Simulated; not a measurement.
# EuCl2 (Fm-3m): a series of runs, part 2 of 3

The steps go on from the part before.

### Step 4. Single point, PBE+U, collinear spin, ferromagnetic start

Contents of input.yaml:

```yaml
crystal:
  lattice:
    - [0.0, 3.57117409, 3.57117409]
    - [3.57117409, 0.0, 3.57117409]
    - [3.57117409, 3.57117409, 0.0]
  atoms:
    - { symbol: Eu, position: [0.0, 0.0, 0.0], spin: 2.0 }
    - { symbol: Cl, position: [0.25, 0.25, 0.25] }
    - { symbol: Cl, position: [0.75, 0.75, 0.75] }
hamiltonian:
  xc: pbe
  pseudopotentials: { kind: paw }
  hubbard: { sites: [{ species: Eu, l: f, u_eff: 4.0 }] }
magnetization:
  spin_polarized: true
  initial_magnetization: 2.0
  spin_locking: { lock_magnetization: hard }
kpoints:
  mp_grid: { grid: [5, 5, 5] }
scf:
  occupations: { method: gaussian, width: 0.05 }
output:
  forces: true
  stress: true
  eigenvalues: true
```

Potentials or basis: built-in PAW.

The run is started by

```bash
dft run input.yaml --threads 2 --pin off --max-ram 5632MiB --backend cpu --events-out ev --progress --plain --runs-dir out
```

The log of the run:

```text
Warning: output.stress: scf.convergence.dr2_threshold = 1e-7 eV (the SCF's general default) is looser than the 3e-10 eV advised for a printed stress (1e-10 eV for each atom of the cell: 3). What an SCF threshold leaves in a stress goes as its square root, and in the free energy as the threshold itself, and one threshold admits the most on a small cell: of the crystals measured, under no hybrid functional and no lock of the moments, on runs that ended without the residual-converged pass, on stresses that held no estimate of that error, the worst erred by over 100 MPa in a component at 1e-7 eV an atom and by under 5 at 1e-10. Set scf.convergence.dr2_threshold to 3e-10 eV or tighter. The threshold is an SCF's pass mark: one that does not reach it within its budget of iterations ends unconverged, or closes short of it on a stop that the run arms, and scf.convergence.dr2_threshold's page says what that costs each kind of run
Warning: RAYON_NUM_THREADS=2 ignored (pool sized by the plan → 2); use --threads N
Eu: projections on atomic orbitals take those of the free atom [Kr 4d10] 4f7 5s2 5p6 5d0 6s2, of charge +0.00 (hamiltonian.pseudopotentials.projection_atoms); the dataset's partial waves leave at most 1.0e-3 of an orbital's norm unspanned inside its sphere
Cl: projections on atomic orbitals take those of the free atom [Ne] 3s2 3p5, of charge +0.00 (hamiltonian.pseudopotentials.projection_atoms); the dataset's partial waves leave at most 2.1e-7 of an orbital's norm unspanned inside its sphere
band count auto-derived: 23, from the close of a first SCF at 21 (N_el = 31.0; filled up to band 17; 21 by the electrons, moments and atoms)
Engine: dft, aarch64-unknown-linux-gnu
Pseudopotentials: kind: paw
Pseudopotential: Eu, paw, valence charge 17, recommended cutoff 420 eV (normal), Eu.paw
Pseudopotential: Cl, paw, valence charge 7, recommended cutoff 420 eV (normal), Cl.paw
Functional definition: PBE
  parameter kappa = 0.804
  parameter beta = 0.06672455060314922
[... 182 lines left out ...]
  E_paw        = -7703.839174  (= ΣΔE_a)
  E_vpaw       = -211.594775  (= ΣTr[D̂ρ^β])
  E_aug_tail   = 0.000180  (compensation charges beyond the density's cutoff)
  E_ewald      = -2281.066204
  E_smearing   = -0.023400  (= −TS)
  E_closure    = -0.000000  (closes the sum)
  Σ components = -10926.579310   (vs F -10926.579310, Δ=0.00e0)
--- Forces (eV/Å), atoms counted from 1 ---
  atom   1  Eu     0.00000000     0.00000000     0.00000000
  atom   2  Cl    -0.00588182    -0.00588182    -0.00588182
  atom   3  Cl     0.00588182     0.00588182     0.00588182
  max |Σ_I F_I| component: 1.73e-18 eV/Å
--- Stress (GPa, compression-positive) ---
       -2.615870      -0.011495      -0.011495
       -0.011495      -2.615870      -0.011495
       -0.011495      -0.011495      -2.615870
  P = ⅓ Tr σ = -2.6159 GPa (-26.159 kbar)
--- Band table (eV; the first three rows and the last of 38) ---
  k-point 0 ↑: bands = ["-34.1611", "-13.2217", "-13.2217", "-12.9100", "-9.6750", "-8.9667", "1.4812", "1.4812", "1.4878", "3.0167", "3.0167", "3.1014", "4.8010", "4.8116", "4.9303", "4.9303", "7.7414", "8.3014", "9.0299", "9.0299", "10.7115", "10.7115", "11.8506"]
  k-point 1 ↑: bands = ["-34.1607", "-13.2586", "-13.2246", "-12.9172", "-9.5537", "-9.0314", "1.6105", "1.6202", "1.7021", "2.6651", "2.8592", "2.9171", "4.7972", "4.8211", "4.8669", "4.8986", "7.7230", "9.0965", "9.2500", "9.2597", "10.6961", "10.7094", "10.8250"]
  k-point 2 ↑: bands = ["-34.1601", "-13.3158", "-13.2291", "-12.9269", "-9.3621", "-9.1284", "1.9122", "1.9195", "2.0182", "2.2013", "2.5165", "2.5687", "4.7764", "4.7822", "4.8648", "4.8832", "7.6992", "9.4651", "9.5077", "10.0098", "10.6725", "10.7058", "11.0442"]
  k-point 18 ↓: bands = ["-33.2299", "-12.6931", "-12.4415", "-12.3988", "-9.2699", "-9.1417", "1.4417", "1.7664", "2.0379", "2.4633", "2.6559", "3.0122", "5.7555", "5.7607", "8.8682", "9.4345", "9.8918", "10.2642", "10.7467", "11.2978", "11.4028", "11.6046", "11.6157"]
Occupation matrices written to <dir>
```

occupation_matrices:

```text
# The occupation matrices of the corrected shells as a run of the program 0.0.0 ended. An entry of
# hamiltonian.hubbard.sites starts from them by `starting_ns: <path of this file>`, where that key's refused
[... 34 lines left out ...]
      - [-1.043544591017298e-17, -0.30263744285028055, 0.30263744285028066, 0.6561020922773037, -7.453889935837843e-19, -0.14380515987865206, -0.14380515987865206]
      - [0.060635085854755334, 0.037131255213500136, 0.03713125521350013, -9.33430307874239e-19, 0.036798777744047495, -0.04793624435522112, 0.04793624435522112]
      - [-0.04674776449124213, 0.2536285794964378, 0.12088035216330172, -0.14380515987865208, -0.047936244355221105, 0.3286690041066545, -0.2637477380435696]
      - [0.04674776449124212, -0.12088035216330173, -0.2536285794964378, -0.14380515987865208, 0.04793624435522112, -0.2637477380435696, 0.32866900410665456]
```

It took 2.1 min on 2 threads of Arm Neoverse V1, shared host; peak memory 0.54 GiB.

Results:

```
Free energy     : -10926.5793 eV
Pressure        : -2.6 GPa
Net moment      : 2.00 μB per cell
Absolute moment : 3.29 μB per cell
Site moments    : Eu +2.07; Cl -0.01 μB
```

Eigenvalues of the final occupation matrices:
```tsv
site	spin	trace	eigenvalues
site 1	1	4.50	0.00 0.00 0.50 1.00 1.00 1.00 1.00
site 1	2	2.40	0.00 0.00 0.00 0.01 0.39 1.00 1.00
```

Caveat: the magnetic or orbital state may not be the lowest; spin-orbit coupling is left out, which moves the levels of the heavy elements; the total moment is fixed, so each spin has its own Fermi level; a cell with one magnetic atom can't hold antiferromagnetic order, which such compounds often take; the thresholds are loose for stress. The state reached can hang on the start; a lower one may exist.

### Step 5. Single point, LDA+U, collinear spin, random start

Contents of input.yaml:

```yaml
crystal:
  lattice:
    - [0.0, 3.57117409, 3.57117409]
    - [3.57117409, 0.0, 3.57117409]
    - [3.57117409, 3.57117409, 0.0]
  atoms:
    - { symbol: Eu, position: [0.0, 0.0, 0.0], spin: -2.38 }
    - { symbol: Cl, position: [0.25, 0.25, 0.25] }
    - { symbol: Cl, position: [0.75, 0.75, 0.75] }
hamiltonian:
  xc: lda
  pseudopotentials: { kind: paw }
  hubbard: { sites: [{ species: Eu, l: f, u_eff: 5.0 }] }
magnetization:
  spin_polarized: true
kpoints:
  mp_grid: { grid: [5, 5, 5] }
scf:
  occupations: { method: gaussian, width: 0.05 }
output:
  forces: true
  stress: true
  eigenvalues: true
```

Potentials or basis: built-in PAW.

The run is started by

```bash
dft run input.yaml --threads 2 --pin off --max-ram 5632MiB --backend cpu --events-out ev --progress --plain --runs-dir out
```

The log of the run:

```text
Warning: RAYON_NUM_THREADS=2 ignored (pool sized by the plan → 2); use --threads N
Eu: projections on atomic orbitals take those of the free atom [Kr 4d10] 4f7 5s2 5p6 5d0 6s2, of charge +0.00 (hamiltonian.pseudopotentials.projection_atoms); the dataset's partial waves leave at most 1.0e-3 of an orbital's norm unspanned inside its sphere
Cl: projections on atomic orbitals take those of the free atom [Ne] 3s2 3p5, of charge +0.00 (hamiltonian.pseudopotentials.projection_atoms); the dataset's partial waves leave at most 2.1e-7 of an orbital's norm unspanned inside its sphere
band count auto-derived: 23 (N_el = 31.0; filled up to band 16; 21 by the electrons, moments and atoms)
[... 7 set-up lines as earlier in the session ...]
Crystal: 3 atoms, lattice volume = 91.088 Å³
Basis set: ecut = 420 eV, 1807 PW (Γ)
Bands: 27, of which v1, the nominal top of the filled ones, is band 16 counted from 1 (15 counted from 0)
[... 2 set-up lines as earlier in the session ...]
Magnetic group: BNS 225.116 (UNI 1618), of the structure as read, at distance tolerance 4.5e-5 Å
k-points: 10 of 125
[... 10 set-up lines as earlier in the session ...]
SCF iter   1: F=—  HF=-10657.343004 eV  |F-HF|=—  |Δ(HF+E_count)|=         —  Δρ=2.46e-2 (↑1.78e-2 ↓2.46e-2)  dr2=1.57e0  dr2_m=1.22e-1  M=-6.896 μB ∫|m|=6.901 μB  β_m=0.30  ethr=3.10e-3  ⟨swp⟩=6.4  Hψ=2600  notcnv=0
preconditioner: auto → Kerker (q_TF=auto, 2.280 Å⁻¹)  [metal: Δε(μ)=0.015 eV  Ē_g=10.633 eV  σ=0.050 eV  W_gap=0.16  n_scr=14 (ndim 8)  ℏωp=18.7 eV  f_vac=0.043  D(μ)=4.32/eV (n_scr^D=50)]
spin=Collinear: Kerker preconditioning applied to the charge; magnetization (m = ρ↑ − ρ↓) channel mixes plain (no charge-response kernel on spin).
SCF iter   2: F=—  HF=-10658.051438 eV  |F-HF|=—  |Δ(HF+E_count)|=   7.08e-1  Δρ=2.29e-2 (↑1.33e-2 ↓2.29e-2)  dr2=4.51e-1  dr2_m=2.07e-1  M=-6.984 μB ∫|m|=7.017 μB  β_m=0.28  ethr=3.10e-3  ⟨swp⟩=3.0  Hψ=1029  notcnv=0
preconditioner: auto → none  [insulator: Δε(μ)=0.055 eV  Ē_g=10.543 eV  σ=0.050 eV  W_gap=0.56  n_scr=14 (ndim 8)  ℏωp=18.7 eV  f_vac=0.043  D(μ)=5.26/eV (n_scr^D=58)  ε∞_Penn≈4.1]
SCF iter   3: F=—  HF=-10657.446624 eV  |F-HF|=—  |Δ(HF+E_count)|=   6.05e-1  Δρ=2.09e-2 (↑9.61e-3 ↓2.09e-2)  dr2=5.36e-1  dr2_m=7.91e-2  M=-6.984 μB ∫|m|=7.013 μB  β_m=0.26  ethr=1.45e-3  ⟨swp⟩=2.3  Hψ=866  notcnv=0
SCF iter   4: F=—  HF=-10657.788516 eV  |F-HF|=—  |Δ(HF+E_count)|=   3.42e-1  Δρ=1.61e-2 (↑4.41e-3 ↓1.61e-2)  dr2=1.44e-1  dr2_m=7.41e-2  M=-6.984 μB ∫|m|=7.057 μB  β_m=0.39  ethr=1.45e-3  ⟨swp⟩=2.3  Hψ=805  notcnv=0
SCF iter   5: F=—  HF=-10658.025375 eV  |F-HF|=—  |Δ(HF+E_count)|=   2.37e-1  Δρ=1.91e-2 (↑2.09e-3 ↓1.91e-2)  dr2=2.48e-1  dr2_m=8.61e-2  M=-6.985 μB ∫|m|=7.072 μB  β_m=0.45  ethr=4.65e-4  ⟨swp⟩=2.1  Hψ=759  notcnv=0
SCF iter   6: F=—  HF=-10658.969086 eV  |F-HF|=—  |Δ(HF+E_count)|=   9.44e-1  Δρ=3.93e-2 (↑9.95e-4 ↓3.93e-2)  dr2=1.09e0  dr2_m=3.32e-1  M=-6.987 μB ∫|m|=7.102 μB  β_m=0.45  ethr=4.65e-4  ⟨swp⟩=2.2  Hψ=875  notcnv=0  recentre
SCF iter   7: F=—  HF=-10658.105847 eV  |F-HF|=—  |Δ(HF+E_count)|=   8.63e-1  Δρ=1.42e-2 (↑1.01e-3 ↓1.42e-2)  dr2=1.40e-1  dr2_m=4.58e-2  M=-6.984 μB ∫|m|=7.072 μB  β_m=0.73  ethr=4.65e-4  ⟨swp⟩=1.0  Hψ=596  notcnv=0
[... 29 lines left out ...]
preconditioner: auto → none  [insulator: Δε(μ)=3.042 eV  Ē_g=13.688 eV  σ=0.050 eV  W_gap=1.00  n_scr=14 (ndim 8)  ℏωp=21.0 eV  f_vac=0.121  D(μ)=0.00/eV (n_scr^D=0)  ε∞_Penn≈3.3]
SCF iter   2: F=—  HF=-10660.637009 eV  |F-HF|=—  |Δ(HF+E_count)|=   1.31e-5  Δρ=1.24e-4 (↑2.26e-5 ↓1.24e-4)  dr2=1.57e-5  dr2_m=2.46e-6  M=-7.000 μB ∫|m|=7.087 μB  β_m=0.30  ethr=5.90e-9  ⟨swp⟩=2.5  Hψ=1005  notcnv=0
SCF iter   3: F=—  HF=-10660.637001 eV  |F-HF|=—  |Δ(HF+E_count)|=   7.91e-6  Δρ=2.19e-5 (↑4.48e-6 ↓2.19e-5)  dr2=3.03e-7  dr2_m=1.17e-7  M=-7.000 μB ∫|m|=7.087 μB  β_m=0.32  ethr=5.90e-9  ⟨swp⟩=2.0  Hψ=834  notcnv=0
SCF iter   4: F=-10660.637001 eV  HF=-10660.637001 eV  |F-HF|=2.33e-8  |Δ(HF+E_count)|=   9.60e-8  Δρ=6.98e-6 (↑4.85e-6 ↓6.98e-6)  dr2=9.24e-9  dr2_m=2.64e-8  M=-7.000 μB ∫|m|=7.087 μB  ethr=3.23e-10  ⟨swp⟩=3.6  Hψ=2195  notcnv=0
SCF 1 converged in 4 iterations: F = -10660.637001 eV  dr2 = 9.24e-9
SCF converged after 36 iterations (32 of them in the search for the orbital order of the open f shells)
Magnetization: -7.0000 μB (12.0000 up, 19.0000 down)
Absolute magnetization: 7.0873 μB (∫|ρ↑−ρ↓|, with the PAW one-centre terms)
Spin contamination: 0.0058 ħ² per cell (⟨S²⟩ above its minimum at these occupations)
Per-site moments (μB) at R_I (Å): [(-6.905018140460637, 1.2757500868516696), (0.01683568373647128, 1.27575008685167), (0.016835683736471974, 1.2757500868516696)]
Free energy (F): -10660.637001 eV
Harris-Foulkes:  -10660.637001 eV  (|F-HF|=2.33e-8)
Internal energy: -10660.637001 eV  (E = F + TS)
E sigma→0 (E₀):  -10660.637001 eV
Fermi energy:    6.075277 eV
--- Per-component energies (eV) ---
  E_band       = -125.665879
  E_kinetic    = 666.798837
  E_local      = -2886.631681  (includes V_loc(G=0)·N_el)
  E_nonlocal   = 552.066177
  E_hartree    = 1116.583153
  E_xc         = -384.279110
  E_vxc        = -441.257209  (∫ρ·V_xc dr)
  E_hubbard    = 0.046940  (on-site DFT+U / exact-exchange correction)
  E_vhub       = -17.424379  (the Hubbard potential's part of the band-sum identity)
  E_paw        = -7445.671183  (= ΣΔE_a)
  E_vpaw       = -232.381216  (= ΣTr[D̂ρ^β])
  E_aug_tail   = 0.000199  (compensation charges beyond the density's cutoff)
  E_ewald      = -2281.066204
  E_core_change = 1.515872  (= ΣΔE_core)
  E_smearing   = -0.000000  (= −TS)
  E_closure    = 0.000000  (closes the sum)
  Σ components = -10660.637001   (vs F -10660.637001, Δ=0.00e0)
--- Forces (eV/Å), atoms counted from 1 ---
  atom   1  Eu     0.00000000     0.00000000    -0.00000000
  atom   2  Cl     0.00000000    -0.00000000    -0.00000000
  atom   3  Cl     0.00000000    -0.00000000     0.00000000
  max |Σ_I F_I| component: 4.05e-18 eV/Å
--- Stress (GPa, compression-positive) ---
       -5.359086       0.000000      -0.000000
        0.000000      -5.359086       0.000000
       -0.000000      -0.000000      -5.359086
  P = ⅓ Tr σ = -5.3591 GPa (-53.591 kbar)
--- Band table (eV; the first three rows and the last of 20) ---
  k-point 0 ↑: bands = ["-31.7511", "-11.3417", "-11.3417", "-11.3417", "-9.8869", "-9.1417", "1.1967", "1.1967", "1.1967", "2.8745", "2.8745", "2.8745", "7.8520", "9.0553", "9.0553", "11.9962", "11.9962", "11.9962", "12.3009", "12.3009", "12.3009", "13.7683", "13.7683", "13.7683", "13.8010", "13.8694", "13.8694"]
  k-point 1 ↑: bands = ["-31.7505", "-11.4603", "-11.3464", "-11.3464", "-9.6932", "-9.2053", "1.3344", "1.3344", "1.4448", "2.4512", "2.6873", "2.6873", "8.6741", "9.3123", "9.3123", "10.8110", "11.6829", "11.6829", "12.5430", "12.9041", "12.9041", "13.7189", "13.7189", "13.7708", "13.8075", "13.8525", "13.8813"]
  k-point 2 ↑: bands = ["-31.7495", "-11.6057", "-11.3539", "-11.3539", "-9.5376", "-9.1853", "1.6379", "1.6379", "1.7666", "1.9648", "2.3300", "2.3300", "9.6133", "9.6133", "9.8751", "10.9383", "11.2538", "11.5508", "11.5508", "13.5046", "13.5046", "13.7284", "13.7284", "13.7748", "13.7789", "13.8304", "14.2821"]
  k-point 9 ↓: bands = ["-34.7318", "-13.6722", "-13.6355", "-13.5987", "-9.4254", "-9.3797", "0.8597", "1.1251", "1.7646", "2.1802", "2.6906", "2.8230", "4.2520", "4.2685", "4.2738", "4.3083", "4.3192", "4.3203", "4.5123", "8.5819", "9.1777", "9.5865", "9.6268", "10.3266", "11.2091", "12.3761", "13.6489"]
Occupation matrices written to <dir>
```

occupation_matrices:

```text
# The occupation matrices of the corrected shells as a run of the program 0.0.0 ended. An entry of
[... 35 lines left out ...]
      - [-1.1769099285624876e-17, -6.352747104407253e-22, 5.505714157152952e-21, 0.9993627652095352, 2.541098841762901e-21, 6.352747104407253e-22, 5.082197683525802e-21]
      - [-8.470329472543003e-22, 9.105604182983729e-21, -4.235164736271502e-22, 9.529120656610879e-22, 0.9989278257591394, -8.046812998915853e-21, 0.0]
      - [8.470329472543003e-22, 0.00013735193334349436, 2.117582368135751e-21, -4.235164736271502e-22, 1.2705494208814505e-21, 0.9991854446260654, -5.082197683525802e-21]
      - [-1.6940658945086007e-21, 6.88214269644119e-22, -0.0001373519333435555, 8.470329472543003e-22, 8.470329472543003e-22, -2.964615315390051e-21, 0.9991854446260657]
```

Wall time 17 s (2 threads of Arm Neoverse V1, shared host); peak memory 0.36 GiB.

What came out:

```yaml
Free_energy: -10660.6370 eV
Pressure: -5.4 GPa
Band_gap_on_the_k_mesh: 3.04 eV, indirect (least direct gap 3.14 eV)
Net_moment: -7.00 μB per cell
Absolute_moment: 7.09 μB per cell
Site_moments: Eu -6.91; Cl +0.02 μB
```

Levels at points of the mesh, in eV from the valence-band top:
Spin up:
```csv
k point,band 8,band 9,band 10,band 11,band 12,band 13,band 14,band 15,band 16,band 17
"(0.00, 0.00, 0.00)",-3.36,-3.36,-1.68,-1.68,-1.68,3.30,4.50,4.50,7.44,7.44
```
Spin down:
```csv
k point,band 15,band 16,band 17,band 18,band 19,band 20,band 21,band 22,band 23,band 24
"(0.00, 0.00, 0.00)",-0.27,-0.22,-0.10,-0.10,-0.10,3.04,3.90,3.90,6.82,6.82
```

Eigenvalues of the final occupation matrices:
```tsv
site	spin	trace	eigenvalues
site 1	1	0.01	0.00 0.00 0.00 0.00 0.00 0.00 0.00
site 1	2	6.99	1.00 1.00 1.00 1.00 1.00 1.00 1.00
```

Caveat: the magnetic or orbital state may not be the lowest; odd divisions of the mesh miss points on the zone boundary, where band edges often lie, so the gap on the mesh can be too wide; spin-orbit coupling is left out, which moves the levels of the heavy elements; a cell with one magnetic atom can't hold antiferromagnetic order, which such compounds often take; the PAW data sets come from PBE, with cores solved anew for the run's functional, which leaves a small shift of forces and pressure. The state reached can hang on the start; a lower one may exist.

[end of part 2 of 3]
